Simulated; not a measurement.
An input:

```yaml
crystal:
  lattice:
    - [-2.1011503248, 2.1011503248, 2.1011503248]
    - [2.1011503248, -2.1011503248, 2.1011503248]
    - [2.1011503248, 2.1011503248, -2.1011503248]
  atoms:
    - { symbol: Bi, position: [0.0, 0.0, 0.0] }
hamiltonian:
  xc: blyp
  pseudopotentials:
    kind: paw
    paw:
      Bi: "pseudopotentials/Bi.paw"
basis:
  ecutwfc: 420
  fft_grid_basis: typed
kpoints:
  mp_grid: { grid: [12, 12, 12], shift: [0, 0, 0] }
magnetization:
  spin_polarized: false
scf:
  occupations: { method: fermi_dirac, width: 0.1 }
  lower_state_search: "off"
output:
  stress: true
  write_density: true
  write_potential: true
  elf: true
  volumetric_format: npy
```

Terminal output

```
Engine: dft, aarch64-unknown-linux-gnu
Pseudopotentials: kind: paw
Pseudopotential: Bi, paw, valence charge 15, recommended cutoff 420 eV (normal) 
Functional definition: BLYP
  parameter beta = 0.0042
  parameter a = 0.04918
  parameter b = 0.132
  parameter c = 0.2533
  parameter d = 0.349
  exchange = b88_x(beta = beta)
  correlation = lyp_c(a = a, b = b, c = c, d = d)
Crystal: 1 atoms, lattice volume = 37.105 Å³
Basis set: ecut = 420 eV, 683 PW (Γ), exchange–correlation on 50×50×50 points (8 copies of the dense FFT grid, shifted against one another)
Bands: 12, of which v1, the nominal top of the filled ones, is band 8 counted from 1 (7 counted from 0)
Symmetry: 48 space group operations
Space group: Im-3m (ITA 229), of the structure as read, at distance tolerance 3.3e-5 Å
k-points: 72 of 1728
Non-local potential: Bi, projectors of the file, l = 0: 2, l = 1: 2, l = 2: 2, l = 3: 2
PAW form: soft (Blöchl's): semilocal exchange-correlation on the pseudo side does not see the compensation charge
PAW frozen core: Bi, regenerated for the run's functional, and the local potential with it (the file was generated under x = pbe(κ = 0.804, μ = 0.2195149727645171), c = pbe(β = 0.06672455060314922))
PAW one-centre angular grid: Bi, 590 points (default); XC on 64 Gauss nodes
Initial density: superposition of atomic densities (neutral atoms: chi_scale 0, normalization atom), corrected by the library's trained network
Initial wavefunctions: pseudopotential atomic-orbital guess
Functional: x = b88, c = lyp
SCF iter   1: F=—  HF=-12425.032824 eV  |F-HF|=—  |Δ(HF+E_count)|=         —  Δρ=4.53e-3  dr2=7.25e-3  ethr=1.77e-3  ⟨swp⟩=5.7  Hψ=5041  notcnv=0
SCF iter   2: F=—  HF=-12425.031521 eV  |F-HF|=—  |Δ(HF+E_count)|=   1.30e-3  Δρ=3.02e-3  dr2=3.29e-3  ethr=4.83e-5  ⟨swp⟩=1.1  Hψ=1452  notcnv=0
SCF iter   3: F=—  HF=-12425.031160 eV  |F-HF|=—  |Δ(HF+E_count)|=   3.61e-4  Δρ=1.01e-3  dr2=3.07e-4  ethr=2.20e-5  ⟨swp⟩=3.0  Hψ=1462  notcnv=0
SCF iter   4: F=—  HF=-12425.031102 eV  |F-HF|=—  |Δ(HF+E_count)|=   5.81e-5  Δρ=6.25e-4  dr2=1.32e-4  ethr=2.04e-6  ⟨swp⟩=1.4  Hψ=967  notcnv=0
SCF iter   5: F=—  HF=-12425.031093 eV  |F-HF|=—  |Δ(HF+E_count)|=   9.09e-6  Δρ=1.70e-4  dr2=7.78e-6  ethr=8.79e-7  ⟨swp⟩=2.0  Hψ=1401  notcnv=0
SCF iter   6: F=—  HF=-12425.031069 eV  |F-HF|=—  |Δ(HF+E_count)|=   2.38e-5  Δρ=3.80e-5  dr2=4.05e-7  ethr=5.19e-8  ⟨swp⟩=2.1  Hψ=1334  notcnv=0
SCF iter   7: F=-12425.031069 eV  HF=-12425.031069 eV  |F-HF|=3.25e-9  |Δ(HF+E_count)|=   4.99e-8  Δρ=3.11e-6  dr2=2.71e-9  ethr=6.67e-10  ⟨swp⟩=11.1  Hψ=6638  notcnv=0
SCF 1 converged in 7 iterations: F = -12425.031069 eV  dr2 = 2.71e-9
  Residual-converged pass: ⟨swp⟩=1.0  Hψ=1155  notcnv=0  max |occ|·‖R‖ = 6.8e-9 eV (tolerance 1.0e-8 eV)  dr2=2.71e-9  dr2_onsite=2.67e-11  max |Δocc| = 4.1e-10
SCF converged after 7 iterations
Free energy (F): -12425.031069 eV
Harris-Foulkes:  -12425.031069 eV  (|F-HF|=3.25e-9)
Internal energy: -12425.005365 eV  (E = F + TS)
E sigma→0 (E₀):  -12425.018217 eV
Entropy (-TS):   -0.025704 eV (-25.704 meV/atom)
Fermi energy:    9.507221 eV
--- Per-component energies (eV) ---
  E_band       = -112.594657
  E_kinetic    = 301.272433
  E_local      = -1528.204545  (includes V_loc(G=0)·N_el)
  E_nonlocal   = 556.012133
  E_hartree    = 490.574251
  E_xc         = -148.195758
  E_vxc        = -140.331422  (∫ρ·V_xc dr)
  E_paw        = -10693.477181  (= ΣΔE_a)
  E_vpaw       = -282.490699  (= ΣTr[D̂ρ^β])
  E_aug_tail   = -0.000515  (compensation charges beyond the density's cutoff)
  E_ewald      = -1402.901299
  E_core_change = -0.084883  (= ΣΔE_core)
  E_smearing   = -0.025704  (= −TS)
  E_closure    = -0.000000  (closes the sum)
  Σ components = -12425.031069   (vs F -12425.031069, Δ=0.00e0)
--- Stress (GPa, compression-positive) ---
       -2.692536       0.000000       0.000000
       -0.000000      -2.692536       0.000000
        0.000000       0.000000      -2.692536
  P = ⅓ Tr σ = -2.6925 GPa (-26.925 kbar)
--- Band table (eV; the first three rows and the last of 72) ---
  k-point 0: bands = ["-13.3645", "-13.3645", "-13.3645", "-13.2927", "-13.2927", "-2.9832", "13.3098", "13.3098", "13.3098", "17.0281", "20.1979", "20.1979"]
  k-point 1: bands = ["-13.3658", "-13.3617", "-13.3567", "-13.2943", "-13.2931", "-2.8859", "12.3211", "13.0448", "13.2494", "17.7095", "19.0833", "19.2041"]
  k-point 2: bands = ["-13.3695", "-13.3547", "-13.3353", "-13.2983", "-13.2941", "-2.6009", "10.5160", "12.4280", "13.0802", "17.2788", "18.3708", "19.7038"]
  k-point 71: bands = ["-13.3642", "-13.3642", "-13.2571", "-13.2571", "-13.2571", "0.5009", "8.0463", "8.0463", "8.0463", "13.5964", "13.5964", "24.3050"]
```

Cost: the BLYP equation of state behind this took 1.5 s of wall time on 2 threads of Arm Neoverse V1. The host was shared with other jobs. The program was a development build.
